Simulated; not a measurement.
# Mg3CdS4 (P-4m2) at 2 levels of theory

One geometry, relaxed with PBE; plane waves with PAW potentials, scalar-relativistic. No spin polarisation. Gaps are the least over mesh and band path; pressure is positive in compression.

```cif
data_structure
_symmetry_space_group_name_H-M 'P-4m2'
_symmetry_Int_Tables_number 115
_cell_length_a 4.0769
_cell_length_b 4.0769
_cell_length_c 11.4600
_cell_angle_alpha 90.000
_cell_angle_beta 90.000
_cell_angle_gamma 90.000
_cell_volume 190.48
loop_
_atom_site_label
_atom_site_type_symbol
_atom_site_symmetry_multiplicity
_atom_site_Wyckoff_symbol
_atom_site_fract_x
_atom_site_fract_y
_atom_site_fract_z
_atom_site_occupancy
Mg1 Mg 2 f 0.50000 0.50000 0.25558 1
Mg2 Mg 1 d 0.00000 0.00000 0.50000 1
Cd1 Cd 1 a 0.00000 0.00000 0.00000 1
S1 S 2 g 0.50000 0.00000 0.37780 1
S2 S 2 g 0.50000 0.00000 0.86547 1
```

```csv
level,cutoff (eV),k mesh,gap (eV),pressure (GPa)
PBE,420,6×6×2,2.53,0.0
```

**Question.** What comes out on the same cell with r2SCAN?

**Answer.**
```tsv
level	cutoff (eV)	k mesh	gap (eV)	pressure (GPa)
r2SCAN	500	6×6×2	3.09	-1.2
```

The cell was found from a structure generator's guess, not taken from experiment.

Wall times with 8 atoms in the input, where recorded: PBE cell relaxation, 1.9 min; PBE single point, 5.7 min; r2SCAN single point, 6.2 min. They ran on one thread of Intel Xeon at 2.5 GHz (Skylake/Cascade Lake). Each time covers all that its run computed. The hosts were shared, and the program was a development build.
